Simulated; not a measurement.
Input

```yaml
crystal:
  lattice:
    - [7.0409427952, 0.0, 0.0]
    - [0.0, 7.0409427952, 0.0]
    - [0.0, 0.0, 7.0409427952]
  atoms:
    - { symbol: Ca, position: [0.0, 0.0, 0.0] }
    - { symbol: Ca, position: [0.5, 0.5, 0.5] }
    - { symbol: Ca, position: [0.25, 0.0, 0.5] }
    - { symbol: Ca, position: [0.75, 0.0, 0.5] }
    - { symbol: Ca, position: [0.5, 0.25, 0.0] }
    - { symbol: Ca, position: [0.5, 0.75, 0.0] }
    - { symbol: Ca, position: [0.0, 0.5, 0.25] }
    - { symbol: Ca, position: [0.0, 0.5, 0.75] }
hamiltonian:
  xc: pbe
  pseudopotentials:
    kind: paw
    paw:
      Ca: "pseudopotentials/Ca.paw"
basis:
  ecutwfc: 420
  fft_grid_basis: typed
kpoints:
  mp_grid: { grid: [4, 4, 4], shift: [0, 0, 0] }
magnetization:
  spin_polarized: false
scf:
  occupations: { method: fermi_dirac, width: 0.1 }
relax:
  max_steps: 60
  f_tol: 0.01
  cell: {}
```

Output

```
Engine: dft, x86_64-unknown-linux-gnu
Pseudopotentials: kind: paw
Pseudopotential: Ca, paw, valence charge 10, recommended cutoff 420 eV (normal) 
Functional definition: PBE
  parameter kappa = 0.804
  parameter beta = 0.06672455060314922
  exchange = pbe_x(kappa = kappa, mu = beta*pi^2/3)
  correlation = pbe_c(beta = beta)
Crystal: 8 atoms, lattice volume = 349.054 Å³
Basis set: ecut = 420 eV, 6859 PW (Γ), exchange–correlation on 96×96×96 points (8 copies of the dense FFT grid, shifted against one another)
Bands: 48, of which v1, the nominal top of the filled ones, is band 40 counted from 1 (39 counted from 0)
Symmetry: 48 space group operations
Space group: Pm-3n (ITA 223), of the structure as read, at distance tolerance 7.0e-5 Å
k-points: 10 of 64
Non-local potential: Ca, projectors of the file, l = 0: 3, l = 1: 2, l = 2: 2
PAW form: soft (Blöchl's): semilocal exchange-correlation on the pseudo side does not see the compensation charge
PAW one-centre angular grid: Ca, 110 points (default); XC on 64 Gauss nodes
Initial density: superposition of atomic densities (neutral atoms: chi_scale 0, normalization atom), corrected by the library's trained network
Initial wavefunctions: pseudopotential atomic-orbital guess
Functional: x = pbe(κ = 0.804, μ = 0.2195149727645171), c = pbe(β = 0.06672455060314922)
SCF iter   1: F=—  HF=-14534.701320 eV  |F-HF|=—  |Δ(HF+E_count)|=         —  Δρ=1.09e-3  dr2=7.50e-3  ethr=1.77e-3  ⟨swp⟩=13.8  Hψ=5575  notcnv=0
automatic band count: the SCF goes on with 56 bands, as 48 were too few: the levels above may hold too much charge
SCF iter   2: F=—  HF=-14534.708567 eV  |F-HF|=—  |Δ(HF+E_count)|=   7.25e-3  Δρ=6.53e-4  dr2=2.66e-3  ethr=9.38e-6  ⟨swp⟩=3.0  Hψ=1052  notcnv=0
SCF iter   3: F=—  HF=-14534.708649 eV  |F-HF|=—  |Δ(HF+E_count)|=   8.17e-5  Δρ=1.94e-4  dr2=3.17e-4  ethr=3.32e-6  ⟨swp⟩=1.8  Hψ=589  notcnv=0
SCF iter   4: F=—  HF=-14534.708566 eV  |F-HF|=—  |Δ(HF+E_count)|=   8.27e-5  Δρ=6.58e-5  dr2=2.05e-5  ethr=3.96e-7  ⟨swp⟩=1.3  Hψ=627  notcnv=0
SCF iter   5: F=—  HF=-14534.708631 eV  |F-HF|=—  |Δ(HF+E_count)|=   6.52e-5  Δρ=2.69e-5  dr2=3.36e-6  ethr=2.56e-8  ⟨swp⟩=2.1  Hψ=932  notcnv=0
SCF iter   6: F=—  HF=-14534.708631 eV  |F-HF|=—  |Δ(HF+E_count)|=   3.29e-7  Δρ=7.23e-6  dr2=3.11e-7  ethr=4.21e-9  ⟨swp⟩=2.2  Hψ=772  notcnv=0
SCF iter   7: F=-14534.708631 eV  HF=-14534.708631 eV  |F-HF|=1.40e-8  |Δ(HF+E_count)|=   1.51e-9  Δρ=2.00e-6  dr2=3.37e-8  ethr=1.25e-10  ⟨swp⟩=4.0  Hψ=1500  notcnv=0
SCF 1 converged in 7 iterations: F = -14534.708631 eV  dr2 = 3.37e-8
...
SCF iter   3: F=—  HF=-14534.719498 eV  |F-HF|=—  |Δ(HF+E_count)|=   4.67e-8  Δρ=8.10e-7  dr2=7.23e-10  ethr=9.59e-11  ⟨swp⟩=2.2  Hψ=799  notcnv=0
SCF iter   4: F=—  HF=-14534.719498 eV  |F-HF|=—  |Δ(HF+E_count)|=  2.26e-10  Δρ=1.48e-7  dr2=1.32e-10  ethr=1.00e-12  ⟨swp⟩=4.8  Hψ=1829  notcnv=0
SCF iter   5: F=-14534.719498 eV  HF=-14534.719498 eV  |F-HF|=5.46e-12  |Δ(HF+E_count)|=  1.82e-11  Δρ=5.57e-8  dr2=1.73e-11  ethr=1.00e-12  ⟨swp⟩=4.0  Hψ=1516  notcnv=0
SCF 4 converged in 5 iterations: F = -14534.719498 eV  dr2 = 1.73e-11
relax step   4: F+E_penalty+E_count = -14534.71949836 eV  Δ(F+E_penalty+E_count) = +3.470e-4 eV  max|allowed force component| = 2.226e-17 eV/Å  Δτ_max = 0.0000 Å  P = +0.006 GPa  Ω = 340.321 Å³  stress off target by 6.17e-3 GPa  SCF on the basis re-selected at this cell (its energy is not comparable with the rows above)  (5 SCF iters)
basis re-selected at this cell: Δ(F+E_penalty+E_count) = +3.470e-4 eV, ΔP = -0.000 GPa vs the last step (what re-selecting the basis moved, of the pressure what is left beyond the Pulay correction that the steps carried, after the strain that the cell walked since its last selection, with what the two solves' SCF thresholds leave and, on support functions, any second-order correction that the steps lacked; it is no measure of the basis error at this ecutwfc). This SCF's stress stands 6.17e-3 GPa from its target on what of the cell is left free (relax.cell.stress_tol is 5.00e-2 GPa) and its largest allowed force component is 2.23e-17 eV/Å (relax.f_tol is 1.00e-2 eV/Å): within both
SCF converged after 5 iterations
Free energy (F): -14534.719498 eV
Harris-Foulkes:  -14534.719498 eV  (|F-HF|=5.46e-12)
Internal energy: -14534.442678 eV  (E = F + TS)
E sigma→0 (E₀):  -14534.581088 eV
Entropy (-TS):   -0.276821 eV (-34.603 meV/atom)
Fermi energy:    4.929126 eV
--- Per-component energies (eV) ---
  E_band       = -1407.558152
  E_kinetic    = 2204.490974
  E_local      = -6830.405575  (includes V_loc(G=0)·N_el)
  E_nonlocal   = 509.457594
  E_hartree    = 2289.790851
  E_xc         = -1087.018192
  E_vxc        = -1354.895832  (∫ρ·V_xc dr)
  E_paw        = -6865.965325  (= ΣΔE_a)
  E_vpaw       = -515.787248  (= ΣTr[D̂ρ^β])
  E_aug_tail   = -0.000049  (compensation charges beyond the density's cutoff)
  E_ewald      = -4754.792955
  E_smearing   = -0.276821  (= −TS)
  E_closure    = -0.000000  (closes the sum)
  Σ components = -14534.719498   (vs F -14534.719498, Δ=0.00e0)
--- Forces (eV/Å), atoms counted from 1 ---
  atom   1  Ca    -0.00000000     0.00000000    -0.00000000
  atom   2  Ca     0.00000000     0.00000000     0.00000000
  atom   3  Ca     0.00000000     0.00000000     0.00000000
  atom   4  Ca     0.00000000    -0.00000000    -0.00000000
  atom   5  Ca    -0.00000000    -0.00000000    -0.00000000
  atom   6  Ca     0.00000000     0.00000000    -0.00000000
  atom   7  Ca    -0.00000000     0.00000000     0.00000000
  atom   8  Ca     0.00000000    -0.00000000    -0.00000000
  max |Σ_I F_I| component: 2.31e-18 eV/Å
--- Stress (GPa, compression-positive) ---
        0.006173      -0.000000       0.000000
       -0.000000       0.006173       0.000000
        0.000000       0.000000       0.006173
  P = ⅓ Tr σ = 0.0062 GPa (0.062 kbar)
--- Relaxed structure (3 steps of the walk, 3 accepted, 1 SCFs on fresh bases) ---
  F+E_penalty+E_count = -14534.71949836 eV   max|allowed force component| = 2.226e-17 eV/Å   (the final SCF, on the basis selected at the relaxed cell)
  cell:  # Å, volume = 340.3209 Å³
    - [6.981727205654088, -1.3521633151218718e-33, -6.419766481290786e-35]
    - [-1.3521633151218718e-33, 6.981727205654088, 2.5679065925163143e-34]
    - [1.925929944387236e-34, 2.5679065925163143e-34, 6.981727205654088]
  atoms:
    - { symbol: Ca, position: [-3.642320235568837e-36, -4.0958711892722134e-36, -7.8355796664338e-37] }
    - { symbol: Ca, position: [0.5, 0.5, 0.5] }
    - { symbol: Ca, position: [0.25, -1.036433492241926e-35, 0.5] }
    - { symbol: Ca, position: [0.7500000000000001, -4.569567596379345e-35, 0.5] }
    - { symbol: Ca, position: [0.5, 0.25, 4.915045427126657e-36] }
    - { symbol: Ca, position: [0.5, 0.7500000000000001, -7.835579666433852e-37] }
    - { symbol: Ca, position: [1.8154837745601542e-35, 0.5, 0.25] }
    - { symbol: Ca, position: [3.183148589064964e-35, 0.5, 0.7500000000000001] }
```

The PBE relaxation behind this (8 atoms in its input) took 33 s of wall time on 2 threads (processor not recorded). The program was a development build.
